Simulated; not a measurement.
## ThH2

Method: LDA, scalar-relativistic; no spin polarisation; PAW, 420 eV, 12×12×12 k-mesh, Gaussian smearing of 0.05 eV. The datasets are the program's generated set soft_2.

```yaml
crystal:
  lattice:
    - [-2.04023, 2.04023, 2.39949]
    - [2.04023, -2.04023, 2.39949]
    - [2.04023, 2.04023, -2.39949]
  atoms:
    - { symbol: Th, position: [0.00000, 0.00000, 0.00000] }
    - { symbol: H, position: [0.75000, 0.25000, 0.50000] }
    - { symbol: H, position: [0.25000, 0.75000, 0.50000] }
```

The start was a prototype's sites filled with these elements; the Crystallography Open Database holds the compound in this structure.

At this volume the pressure is -3.2 GPa, so the search was stopped short, and this level's equilibrium lies at a smaller volume.

The cell has space group I4/mmm (read at 0.01 Å). In it the stress is -3.18, -3.18, -3.13, 0.00, 0.00, 0.00 GPa and the largest force component 0.000 eV/Å. Each change below starts from this cell, without further relaxation. Stress is in GPa, positive in compression, in the order xx, yy, zz, yz, xz, xy; energies are counted from the cell above and are free energies with the smearing's entropy, which match forces and stress in a metal.

Q: What happens when atom 1 (Th) is moved by 0.20 Å along x?

A: The energy changes by 136.5 meV per cell, and the force on it along the shift is -1.407 eV/Å (−F/u = 7.03 eV/Å²). Stress: 0.08, -3.90, -1.72, 0.00, 0.00, 0.00.
```
atom  Fx (eV/Å)     Fy      Fz
 Th1     -1.407  0.000   0.000
  H2      0.703  0.000  -0.179
  H3      0.703  0.000   0.179
```
In a harmonic crystal the energy would rise by −½F·u = ½ × 7.03 × 0.20² eV = 140.7 meV, which matches.

For elements this heavy, spin–orbit coupling would shift levels and gaps; it isn't included here.

The restoring force shows that the cell resists this displacement. With one Th per primitive cell, the whole metal sublattice moves rigidly against hydrogen, so Th-Th distances stay fixed and the stiffness reflects Th-H interactions, as in a zone-centre optical mode. These are polar contacts between hydridic H and Th, with some Th 6d-H 1s mixing.

The energy lies slightly below the harmonic estimate from the final force, which suggests weak stiffening, since inversion symmetry at Th rules out a cubic term along this path. The opposite z forces on the two hydrogens are also anharmonic: mirror symmetry forbids them at first order. Each H is pushed away from the Th pair aligned with the shift, because repulsion from the approaching Th grows faster than it fades at the receding one. The same asymmetry probably explains why the stress along x moves from -3.18 to 0.08 GPa.

The result supports stability against this displacement only, not against modes at other wavevectors.

Time and hardware: of two timed runs behind this (LDA single point; inputs of 3 atoms), the shorter took 7.7 s of wall time and the longer 9.5 s, on 4 threads (processor not recorded). Launch command: `dft run input.yaml --threads 4 --pin off --max-ram 4096MiB --backend cpu --events-out ev --progress --plain --runs-dir out`. The program was a development build.
